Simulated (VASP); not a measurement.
Here is a VASP 6.6.1 calculation.

The input INCAR:

```
SYSTEM = CsI
PREC     = Accurate       ! precision mode
ENCUT    = 520            ! plane-wave cutoff, eV
EDIFF    = 1E-8           ! SCF threshold, eV
ISMEAR   = -1             ! smearing method
SIGMA    = 0.05           ! smearing width, eV
LREAL    = .False.        ! projectors in reciprocal space
LASPH    = .True.         ! aspherical terms in the spheres
NELM     = 100            ! most SCF steps
ALGO     = Normal         ! electronic algorithm
ISIF     = 2              ! what is computed and relaxed
LWAVE    = .False.        ! write WAVECAR
LCHARG   = .False.        ! write CHGCAR
GGA      = PE             ! functional
LEFG     = .True.       
NBANDS   = 15             ! bands
```

The input KPOINTS:

```
Automatic mesh
0
Gamma
  9 9 9
  0 0 0
```

Contents of POSCAR:

```
CsI
1.0
    0.0000000000      4.0041226704      4.0041226704
    4.0041226704      0.0000000000      4.0041226704
    4.0041226704      4.0041226704      0.0000000000
Cs I
1 1
Direct
    0.0000000000      0.0000000000      0.0000000000
    0.5000000000      0.5000000000      0.5000000000
```

Potentials or basis: VASP PAW PBE potentials, release 64 (Cs_sv, I).

Command:

```sh
$ cat potpaw_PBE.64/Cs_sv/POTCAR potpaw_PBE.64/I/POTCAR > POTCAR
$ mpirun -np 1 vasp_std > vasp.out
```

(1) Estimate the pressure.

(2) Estimate the band gap on the k mesh.

Answers

(1) -0.4 GPa.

(2) 3.75 eV, direct.

Caveat: spin-orbit coupling is left out, which moves the levels of the heavy elements; an odd mesh through Γ misses points on the zone boundary, where band edges often lie.

Cost: the VASP run behind this (2 atoms in its input) took 46 s of wall time on one MPI rank of AMD EPYC 9R45 (Zen 5). The host was shared with other jobs, which can slow a run.
